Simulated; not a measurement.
An ordered 8-atom cell of In₄AsN₃ on the zincblende lattice, 8 atoms and 82 valence electrons in a cell of about 145 Å³, was run 6 times, each time on 4 threads of Intel(R) Xeon(R) Processor @ 2.50GHz (Skylake/Cascade Lake), on a shared host. The times are single readings and vary with the host's load.

```csv
run,k mesh,irreducible k,cutoff (eV),plane waves,bands,SCF iterations,wall time,peak host memory (GiB)
"relaxation, PBE",6×4×6,48,420,2921,50,87,3.2 min,0.69
"relaxation, r2SCAN",6×4×4,36,500,3709,50,51,?,?
"bands, PBE",8×4×6,60,420,2865,47,9,?,?
"single point, r2SCAN",8×4×6,60,500,3709,47,9,?,?
"single point, HSE06",4×2×4,18,420,2865,47,25,5.5 min,2.6
"single point, PBE+SOC",8×4×6,60,420,2865,94,11,2.8 min,2.3
```

Question: What time and memory did the runs marked ? need?

Answer:
```csv
run,wall time,peak host memory (GiB)
"relaxation, r2SCAN",2.8 min,0.9
"bands, PBE",40 s,0.78
"single point, r2SCAN",58 s,0.95
```

Only the levels marked +SOC include spin-orbit coupling.
